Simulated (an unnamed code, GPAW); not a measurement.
# Photoemission of Si(111) with OH on 25 % of the top atoms and H on the rest, oxygen in 3 back bonds

Aim: core-level components, unfolded bands and work function of Si(111) with OH on 25 % of the top atoms and H on the rest, oxygen in 3 back bonds.

Program: the unnamed code and GPAW 26.7.0. Level of theory: DFT, PBE, plane-wave PAW, default files, scalar-relativistic, in the first sound run; inputs show where later runs differ. Results are calculated unless marked as measured.

Most raw output is cut from this account.

### Step 1. The starting structure

The cell holds 36 atoms: 8 H, 4 O and 24 Si. Cell: a = 7.679 Å, b = 7.679 Å, c = 25.534 Å, α = 90.0°, β = 90.0°, γ = 60.0°. It derives from Si. How the cell was made: terminated face; group: OH; share of top atoms: 0.25; rest: H; oxygen in back bonds: 3; lower face: H. Regions: ad, 8 atoms (4 O and 4 H); L1, 4 atoms (4 Si); L2, 4 atoms (4 Si); L3, 4 atoms (4 Si); mid, 4 atoms (4 Si); rest, 12 atoms (8 Si and 4 H). Vacuum lies along c.

### Step 2. Relaxation

Levels and vacuum steps follow bond lengths, so the atoms are relaxed first. 12 atoms are held to stand for the bulk. A dipole correction cancels the field between unlike faces.

File input.yaml:

```yaml
crystal:
  lattice:
    - [7.6791796437, 0.0, 0.0]
    - [3.8395898218, 6.6503646517, 0.0]
    - [0.0, 0.0, 25.5337769138]
  atoms:
    - { symbol: H, position: [0.114595574, 0.0, 0.725853327] }
    - { symbol: O, position: [0.0, 0.0, 0.710187802] }
    - { symbol: H, position: [0.5, 0.0, 0.661233039] }
    - { symbol: H, position: [0.0, 0.5, 0.661233039] }
    - { symbol: H, position: [0.5, 0.5, 0.661233039] }
    - { symbol: Si, position: [0.0, 0.0, 0.642826048] }
    - { symbol: O, position: [0.897870705, 0.20425859, 0.631395053] }
    - { symbol: O, position: [0.897870705, 0.897870705, 0.631395053] }
[... 24 atom lines left out ...]
    - { symbol: H, position: [0.0, 0.0, 0.274146673] }
    - { symbol: H, position: [0.5, 0.0, 0.274146673] }
    - { symbol: H, position: [0.0, 0.5, 0.274146673] }
    - { symbol: H, position: [0.5, 0.5, 0.274146673] }
kpoints:
  mp_grid: { grid: [3, 3, 1] }
scf:
  occupations: { method: fermi_dirac, width: 0.02 }
  n_extra_bands: 25
hamiltonian:
  xc: pbe
  pseudopotentials: { kind: paw }
output:
  forces: true
  write_potential: true
  volumetric_format: []
efield:
  axis: 3
  dipole_correction: true
relax:
  f_tol: 0.03
  max_steps: 70
  constraints: [{ sites: [24, 25, 26, 27, 28, 29, 30, 31, 32, 33, 34, 35] }]
```

Launch:

```
> dft run input.yaml --threads 8 --pin off --max-ram 24576MiB --backend cpu --events-out ev --progress --plain --runs-dir out
```

The job ended after 2.6 min (8 threads of Arm Neoverse V1, shared host; peak memory 2.9 GiB; 20 min of CPU time).

Step by step:

```csv
step,energy less that of the first step (eV),largest force component (eV/Å)
1,0.0000,15.0711
2,-4.2230,9.3857
3,-5.6635,4.3544
4,-5.9575,0.7609
5,-5.9682,0.7201
6,-5.9859,0.3976
7,-5.9993,0.1276
8,-6.0645,0.8805
9,-6.1952,1.2669
10,-6.4220,1.3920
11,-6.6822,1.0687
12,-6.9135,0.8500
13,-7.0285,0.2946
14,-7.0467,0.2184
15,-7.0596,0.0708
16,-7.0620,0.0190
```

The atoms that moved most (Å):

```csv
atom,dx,dy,dz,length
O7,0.930,-0.243,-0.372,1.031
O9,-0.612,-0.731,-0.287,0.996
O8,-0.301,0.855,-0.206,0.929
Si12,0.174,-0.388,-0.030,0.427
Si16,-0.031,-0.409,0.041,0.412
Si10,-0.397,0.010,-0.039,0.399
Si15,-0.297,0.208,0.093,0.374
Si13,0.344,0.141,0.025,0.372
```

This step gave:

- free energy: -17657.7089 eV
- Fermi energy: 0.1919 eV
- symmetry operations: 1
- gap on the k-mesh: 1.179 eV
- ionisation potential, upper face: 4.619 eV
- upper vacuum level less the lowest empty level (Kohn–Sham affinity): 3.439 eV
- ionisation potential, lower face: 4.787 eV

The relaxation ends 196 meV an atom lower, with a largest force component of 0.019 eV/Å on the free atoms.

### Step 3. Layer-resolved bands, DOS and potential

The main run: bands along the zone's path, each state's share in the top and middle regions, the DOS and the planar potential. The cell holds 4 small cells, so the bands are unfolded.

File input.yaml:

```yaml
crystal:
  lattice:
    - [7.6791796437, 0.0, 0.0]
    - [3.8395898218, 6.6503646517, 0.0]
    - [0.0, 0.0, 25.5337769138]
  atoms:
    - { symbol: H, position: [0.1194352679, -0.0142452281, 0.7273698091] }
    - { symbol: O, position: [0.0002648563, 0.0051009597, 0.70930312] }
    - { symbol: H, position: [0.455731262, 0.001371869, 0.6650191382] }
    - { symbol: H, position: [0.0044563962, 0.5283436012, 0.6654453866] }
    - { symbol: H, position: [0.5391783692, 0.4588945835, 0.6651061497] }
    - { symbol: Si, position: [0.0050757337, -0.0030490136, 0.6455794226] }
    - { symbol: O, position: [1.0372060342, 0.1677520867, 0.6168152101] }
    - { symbol: O, position: [0.794465603, 1.026393849, 0.6233259703] }
[... 24 atom lines left out ...]
    - { symbol: H, position: [0.0, 0.0, 0.274146673] }
    - { symbol: H, position: [0.5, 0.0, 0.274146673] }
    - { symbol: H, position: [0.0, 0.5, 0.274146673] }
    - { symbol: H, position: [0.5, 0.5, 0.274146673] }
kpoints:
  mp_grid: { grid: [3, 3, 1] }
scf:
  occupations: { method: fermi_dirac, width: 0.02 }
  n_extra_bands: 38
hamiltonian:
  xc: pbe
  pseudopotentials: { kind: paw }
output:
  forces: true
  write_potential: true
  volumetric_format: []
  dos:
    projected:
      site_lists:
        adsorbate: [1, 0, 6, 7, 8, 2, 3, 4]
        layer_1: [5, 9, 10, 11]
        layer_2: [12, 13, 14, 15]
        layer_3: [16, 17, 18, 19]
        middle: [20, 21, 22, 23]
        other_layers: [24, 25, 26, 27, 28, 29, 30, 31, 32, 33, 34, 35]
    de: 0.05
    e_range: [-30, 12]
    method: { smearing: { sigma: 0.12, scheme: gaussian } }
  eigenstates:
    kpoints:
      - [0.33333333, -0.33333333, 0.0]
      - [0.25, -0.375, 0.0]
      - [0.16666667, -0.41666667, 0.0]
      - [0.08333333, -0.45833333, 0.0]
      - [0.0, 0.5, 0.0]
      - [-0.08333333, 0.45833333, 0.0]
      # [... 29 more points ...]
      - [0.25, 0.5, 0.0]
      - [0.29166667, -0.41666667, 0.0]
    e_range: [-8.0, 6.0]
    unfold:
      supercell_matrix: [[2, 0, 0], [0, 2, 0], [0, 0, 1]]
      layers:
        axis: 3
        edges: [0.117491, 0.380886, 0.385173, 0.611685, 0.611785, 0.884023]
efield:
  axis: 3
  dipole_correction: true
```

Wall time 3.6 min (8 threads); peak memory 7.7 GiB; 29 min of CPU time.

This step gave:

```yaml
fermi_energy: 0.1921 eV
zero_of_energy: valence-band maximum
share_of_occupied_states_in_no_projected_shell: 0.0124 of the occupied states in the window
ionisation_potential_lower_face: 4.786 eV
```

A(k,E), total over k along the path and E. Zero: valence-band maximum.

Values in eV⁻¹, 12 rows by 16 columns, each cell a mean:
```
1.98 2.91 3.33 2.94 3.57 3.03 2.47 2.53 3.56 3.29 2.28 1.77 1.57 1.62 2.37 2.13
1.17 1.66 3.03 4.05 3.75 4.01 3.69 3.97 4.04 2.84 2.06 1.97 2.00 1.97 2.04 1.22
1.80 1.84 1.71 1.99 2.81 3.75 3.87 3.80 2.62 1.72 1.59 1.19 1.13 2.09 2.09 1.78
0.89 0.72 0.60 0.54 0.46 0.62 1.41 1.09 0.97 1.43 1.78 2.13 2.27 1.70 0.91 0.92
0.06 0.06 0.06 0.07 0.08 0.14 0.29 0.23 0.13 0.12 0.29 0.57 0.56 0.17 0.07 0.06
0.19 0.22 0.22 0.26 0.71 1.96 3.44 2.74 1.35 0.78 0.43 0.42 0.43 0.34 0.24 0.18
0.89 0.99 1.21 1.91 2.70 3.03 2.04 2.64 3.01 2.42 2.22 1.86 1.74 1.32 0.95 0.89
1.55 1.76 2.34 2.26 2.13 0.90 0.44 0.51 1.45 1.77 1.72 1.92 1.98 2.21 1.92 1.59
2.87 2.76 2.37 2.16 1.62 1.30 1.18 1.21 1.38 1.88 1.88 1.84 1.84 2.12 2.77 2.85
1.78 1.59 1.44 1.57 1.15 1.18 1.29 1.26 1.18 1.49 1.72 1.54 1.58 1.53 1.50 1.81
1.06 1.42 1.68 1.38 1.31 1.17 1.12 1.12 1.16 1.25 1.39 1.24 0.74 0.77 0.92 1.04
1.20 1.10 1.07 0.86 0.81 0.82 0.81 0.82 0.84 0.88 1.02 1.27 1.52 1.51 1.35 1.22
```
Columns: k along the path (Å⁻¹) from 0 to 2.58; rows upwards: E (eV) from -7.11 to 5.56.

A(k,E), top over k along the path and E. Zero: valence-band maximum.

Values in eV⁻¹, 12 rows by 16 columns, each cell a mean:
```
0.42 0.42 0.46 0.60 0.62 0.54 0.49 0.51 0.59 0.63 0.62 0.46 0.39 0.40 0.43 0.42
0.31 0.36 0.43 0.55 0.66 0.64 0.47 0.54 0.70 0.62 0.42 0.35 0.33 0.34 0.31 0.30
0.24 0.21 0.19 0.22 0.29 0.43 0.63 0.55 0.34 0.21 0.19 0.16 0.16 0.19 0.23 0.24
0.08 0.08 0.08 0.08 0.07 0.10 0.12 0.11 0.09 0.10 0.12 0.15 0.15 0.12 0.09 0.08
0.01 0.01 0.01 0.01 0.01 0.02 0.03 0.02 0.02 0.01 0.02 0.02 0.03 0.02 0.01 0.01
0.04 0.04 0.05 0.05 0.07 0.13 0.18 0.16 0.10 0.07 0.06 0.07 0.08 0.07 0.05 0.03
0.19 0.18 0.19 0.22 0.24 0.25 0.24 0.24 0.26 0.22 0.21 0.17 0.16 0.17 0.18 0.19
0.20 0.24 0.22 0.19 0.19 0.15 0.14 0.15 0.17 0.21 0.18 0.16 0.16 0.17 0.21 0.20
0.62 0.55 0.55 0.55 0.54 0.53 0.48 0.49 0.54 0.53 0.55 0.56 0.54 0.55 0.60 0.63
0.56 0.58 0.60 0.61 0.61 0.65 0.71 0.70 0.65 0.66 0.68 0.72 0.76 0.72 0.60 0.57
0.45 0.46 0.49 0.50 0.47 0.41 0.38 0.38 0.40 0.43 0.42 0.39 0.38 0.40 0.44 0.46
0.16 0.19 0.18 0.18 0.22 0.25 0.27 0.27 0.25 0.24 0.19 0.15 0.14 0.15 0.17 0.16
```
Columns: k along the path (Å⁻¹) from 0 to 2.58; rows upwards: E (eV) from -7.11 to 5.56.

A(k,E), middle over k along the path and E. Zero: valence-band maximum.

Ten even steps from '_' (0.03 eV⁻¹) to '@' (2.57 eV⁻¹), each cell a mean:
```
..::**++++==----==++----==----==++++--::::----------------..
======**##**++++++**--::::::--==##==------::......::--++++==
..::::==**@@@@%%++++**==----++##**++==--==========--==--::..
......::--==**####%%%%%%%%%%@@%%**++++==--------==++----....
====--------==**##%%@@@@@@@@##++==------::::::::--==##++====
++++++====----------==**++****++==----==++==------==----++++
............________..::--::....::====------====++==::::....
________________________..__________..::--======::__________
____________________________________________________________
____________________..--++==::..____________________________
______________..::==**##@@##**==----::................______
::::::::::--==++####%%%%**##@@@@**++++++==------::::::::::::
::::::::::--==++==++++--::::==++++++++++============--::::::
--------==**++==++==....__....----==----++******++====------
======++++======--..__________..--------::::::::--==--======
------==----------::::::::::::::----::::::::::::::--==------
--====----::----..................::--::::::::::::::--====--
--::::::::----....................::----::::::::::::::::----
........--::........____________......::::..__________......
::::--==::::..::..::..::::::::::........::--............::::
------......::::....__________......::::..::----------------
......::::..............................::::::::::::........
```
Columns: k along the path (Å⁻¹) from 0 to 2.58; rows upwards: E (eV) from -7.11 to 5.56.

A(k,E), bottom over k along the path and E. Zero: valence-band maximum.

Values in eV⁻¹, 12 rows by 16 columns, each cell a mean:
```
0.68 0.96 1.29 1.11 1.14 0.69 0.40 0.42 1.00 1.17 0.79 0.54 0.45 0.49 0.84 0.75
0.33 0.51 0.92 1.31 1.19 1.57 1.74 1.77 1.38 0.75 0.53 0.55 0.57 0.59 0.72 0.35
0.47 0.45 0.40 0.50 0.81 1.09 0.95 0.99 0.77 0.50 0.42 0.28 0.25 0.68 0.52 0.46
0.15 0.13 0.10 0.09 0.07 0.10 0.38 0.26 0.23 0.43 0.59 0.74 0.80 0.47 0.19 0.16
0.01 0.01 0.01 0.02 0.02 0.04 0.09 0.07 0.04 0.03 0.08 0.16 0.14 0.04 0.02 0.01
0.02 0.02 0.03 0.05 0.23 0.78 1.36 1.11 0.53 0.25 0.08 0.05 0.04 0.03 0.02 0.02
0.07 0.12 0.20 0.49 0.86 0.90 0.43 0.67 0.90 0.73 0.72 0.61 0.57 0.29 0.10 0.07
0.38 0.43 0.79 0.77 0.71 0.18 0.05 0.06 0.42 0.52 0.43 0.52 0.54 0.73 0.55 0.39
1.19 1.14 0.83 0.67 0.31 0.24 0.24 0.23 0.24 0.53 0.65 0.62 0.64 0.73 1.06 1.18
0.29 0.26 0.17 0.21 0.14 0.15 0.15 0.15 0.14 0.19 0.22 0.19 0.20 0.19 0.22 0.30
0.06 0.21 0.39 0.36 0.36 0.35 0.35 0.35 0.35 0.36 0.37 0.26 0.05 0.05 0.05 0.06
0.40 0.34 0.32 0.22 0.17 0.16 0.15 0.16 0.16 0.19 0.30 0.44 0.52 0.50 0.43 0.41
```
Columns: k along the path (Å⁻¹) from 0 to 2.58; rows upwards: E (eV) from -7.11 to 5.56.

Peaks of A(k,E) at the labelled points: for each region the eleven nearest the zero at most, each over 6 % of that point's highest, less those above the energy where the solved bands run out; weight and spread sum the levels within three half widths or 0.3 eV, so near peaks share levels. Peaks of the spectral function, the first 40 of 132 rows:

```csv
point,weight on,E (eV),A (1/eV),weight near the peak,rms spread of levels (eV)
K,total,-2.9,3.888,1.254,0.098
K,total,-2.32,3.086,1,0.127
K,total,-1.86,1.532,0.437,0.094
K,total,-1.34,1.453,0.405,0.05
K,total,-0.92,1.484,0.52,0.077
K,total,-0.78,1.196,0.52,0.077
K,total,2.24,2.943,1.101,0.111
K,total,2.42,1.806,1.428,0.19
K,total,2.68,3.059,1.729,0.16
K,total,2.8,3.415,1.671,0.126
K,total,2.96,2.623,1.353,0.106
K,top,-3.44,1.099,0.422,0.124
K,top,-3.14,0.619,0.431,0.222
K,top,-2.9,0.658,0.258,0.115
K,top,-2.58,0.279,0.069,0.081
K,top,-1.86,0.241,0.062,0.078
K,top,-1.34,0.275,0.094,0.068
K,top,-0.92,0.371,0.117,0.072
K,top,2.24,0.201,0.075,0.119
K,top,2.68,0.471,0.23,0.141
K,top,2.8,0.448,0.223,0.119
K,top,3.46,0.272,0.066,0.031
K,middle,-2.9,2.223,0.731,0.096
K,middle,-2.32,2.024,0.64,0.12
K,middle,-2.08,0.657,0.776,0.209
K,middle,-1.86,1.084,0.308,0.092
K,middle,-1.34,1.083,0.292,0.043
K,middle,-0.92,1.01,0.374,0.077
K,middle,-0.78,0.904,0.374,0.077
K,middle,2.24,2.29,0.83,0.106
K,middle,2.42,1.223,1.015,0.189
K,middle,2.66,1.868,0.913,0.148
K,middle,2.8,1.871,0.963,0.129
K,bottom,-3.76,2.963,1.099,0.147
K,bottom,-3.46,1.599,1.177,0.185
K,bottom,-3.26,0.893,0.485,0.107
K,bottom,-2.9,0.99,0.261,0.062
K,bottom,-2.32,0.91,0.263,0.103
K,bottom,-1.88,0.202,0.063,0.104
K,bottom,2.24,0.426,0.183,0.126
```

The DOS has structure finer than the step of the table below, so its rows give means over 1 eV, whole bins alone (the curve runs from -23.4 to 5.22 eV). Peaks (eV: height): total -3.5: 23.6, -2.4: 24.0, -1.3: 18.8, 4.4: 30.0; Si 3p -2.4: 20.4, -1.6: 13.9, -1.3: 16.4, 4.4: 15.0; Si 3s -10.6: 6.51, -9.6: 6.72, -9.1: 10.5, -8.4: 5.63; O 2p -5.8: 6.11, -5.1: 3.56, -4.4: 7.49, -3.5: 5.95; H 1s -5.9: 1.25, -3.8: 3.63, -2.5: 1.52, 3.8: 1.84.

The DOS by E, zero at the valence-band maximum; means over each step; values in states/eV/cell:

```csv
E (eV),total,Si 3p,Si 3s,O 2p,H 1s,O 2s
-22,0.969,0.0588,0.184,0.0299,0.0498,0.638
-21,2.89,0.328,0.235,0.0727,0.196,2.04
-20,4.14,0.707,0.171,0.0447,0.0111,3.18
-19,0,0,0,0,0,0
-18,0,0,0,0,0,0
-17,0,0,0,0,0,0
-16,0,0,0,0,0,0
-15,0,0,0,0,0,0
-14,0,0,0,0,0,0
-13,0,0,0,0,0,0
-12,0.0737,0.00373,0.0636,0.00411,0.00166,5.0e-5
-11,3.89,0.587,2.65,0.503,0.113,0.0135
-10,8.14,1.71,4.84,1.17,0.295,0.0631
-9,9.57,2.32,5.30,1.34,0.478,0.0567
-8,7.47,2.06,3.30,1.44,0.552,0.0568
-7,8.50,3.19,3.12,1.42,0.597,0.0783
-6,11.5,4.51,3.20,2.71,0.780,0.163
-5,8.23,2.94,1.30,3.00,0.739,0.129
-4,16.9,8.08,1.16,5.60,1.74,0.0643
-3,14.8,10.6,0.909,1.81,1.34,0.0271
-2,16.1,14.1,0.744,0.510,0.550,0.0299
-1,12.8,10.9,0.361,0.734,0.422,0.0533
0,1.98,1.83,0.0243,0.0569,0.00525,0.00338
1,1.78,1.03,0.450,0.0133,0.0372,0.0163
2,9.93,5.50,2.41,0.163,0.348,0.0970
3,17.2,9.67,3.12,0.159,0.793,0.121
4,22.8,12.3,2.59,0.229,1.43,0.182
```

Sums over each group's atoms; a table of it gives point samples, which can step over narrow peaks. Table of DOS of the group by E, zero at the valence-band maximum; 7 of 14 lines; values in states/eV:

```csv
E (eV),other layers: Si 3p,adsorbate: O 2p,layer 3: Si 3p,middle: Si 3p,layer 2: Si 3p,other layers: Si 3s,layer 1: Si 3p
-22,0,7.6e-6,0,0,1.3e-5,0,0
-21,0,0.00323,7.3e-5,6.7e-6,0.00404,0,0.0164
-20,2.8e-5,0.0908,0.00715,0.00106,0.535,8.3e-6,0.956
-19,0,0,0,0,0,0,0
-18,0,0,0,0,0,0,0
-17,0,0,0,0,0,0,0
-16,0,0,0,0,0,0,0
-15,0,0,0,0,0,0,0
-14,0,0,0,0,0,0,0
-13,0,0,0,0,0,0,0
-12,0,0,0,0,0,0,0
-11,0.0937,0.250,0.0835,0.0779,0.0654,0.597,0.0482
-10,0.634,1.20,0.252,0.316,0.297,2.22,0.178
-9,1.15,1.27,0.599,0.511,0.480,3.01,0.333
-8,0.513,1.06,0.164,0.121,0.374,1.08,0.185
-7,0.668,0.667,0.279,0.583,0.397,0.976,0.183
-6,1.67,2.72,0.907,0.945,0.554,1.50,0.773
-5,0.587,2.96,0.605,0.389,0.464,0.353,0.720
-4,2.57,4.60,0.831,0.799,0.632,0.0621,0.733
-3,4.05,0.968,1.36,1.57,1.19,0.161,1.66
-2,5.01,0.371,2.60,3.04,1.18,0.223,0.993
-1,3.46,0.988,2.47,1.90,2.60,0.0793,1.96
0,0.612,0.0140,0.310,0.208,0.0301,6.8e-4,0.0623
1,0.0390,0.00192,0.0376,0.0557,0.0410,0.0277,0.0117
2,2.16,0.214,0.892,0.957,1.65,1.08,0.563
3,3.36,0.156,2.08,2.17,1.76,0.988,1.28
4,4.32,0.261,1.50,2.08,1.68,0.913,1.13
5,3.34,0.207,1.23,1.19,1.33,0.708,1.50
```

Simulated valence spectra by photon energy, shown to 13 eV, since a deeper line would dwarf them at some energies; the 100 % can be that line's tail at the edge; this run's widths, added to any smearing of the DOS itself: Gaussian 0.45 eV, Lorentzian 0.05 eV. Intensity against binding energy, zero at the valence-band maximum; values in % of the maximum within 13 eV:

```csv
binding energy (eV),21.2 eV,100 eV,250 eV,1486.7 eV,9251.7 eV
-1.0,0.142,0.171,0.270,0.210,0.0991
-0.5,0.245,0.328,0.596,0.468,0.175
0.0,1.35,2.22,4.71,3.69,1.02
0.5,8.56,12.8,22.8,15.9,4.95
1.0,21.0,28.2,49.1,34.8,11.7
1.5,17.2,25.2,48.6,38.1,14.4
2.0,14.5,20.8,43.4,37.5,15.0
2.5,23.5,26.6,50.8,42.9,18.2
3.0,33.3,32.8,48.7,36.0,16.6
3.5,86.0,80.1,90.4,52.0,25.4
4.0,86.3,83.8,85.7,41.7,20.0
4.5,89.6,90.3,91.6,44.7,23.4
5.0,51.6,52.1,56.8,37.5,24.7
5.5,54.4,56.2,62.3,45.1,32.1
6.0,46.6,50.6,63.5,62.9,51.1
6.5,21.7,24.4,42.1,63.6,57.1
7.0,21.2,23.3,34.8,48.2,43.5
7.5,39.6,42.7,53.4,55.8,46.5
8.0,24.7,26.1,35.9,48.0,44.0
8.5,24.3,25.8,37.3,57.1,55.3
9.0,25.6,29.4,49.0,89.8,89.5
9.5,25.7,31.3,52.5,91.8,88.3
10.0,21.6,25.7,41.4,72.1,70.5
10.5,18.6,22.6,36.2,63.0,61.2
11.0,6.76,9.51,17.3,35.4,35.6
11.5,-,2.54,5.47,12.8,13.1
12.0,-,0.288,0.511,0.967,0.948
12.5,-,0.157,0.253,0.396,0.365
```

[end of part 1 of 2]

[Logs are printed without paths, hosts, clocks, repeated set-up lines and the standing remarks that a program may print on its own settings, such as how far it seeks lower states.]

[Hosts, paths, dates, database ids (printed as entryN), source tags and the programs' standing remarks are cut or masked in the printed files.]

[Maps of the electrostatic potential energy from the unnamed code leave out the sawtooth potential of an applied field or a dipole correction, so their vacuum need not be flat; work functions include it.]
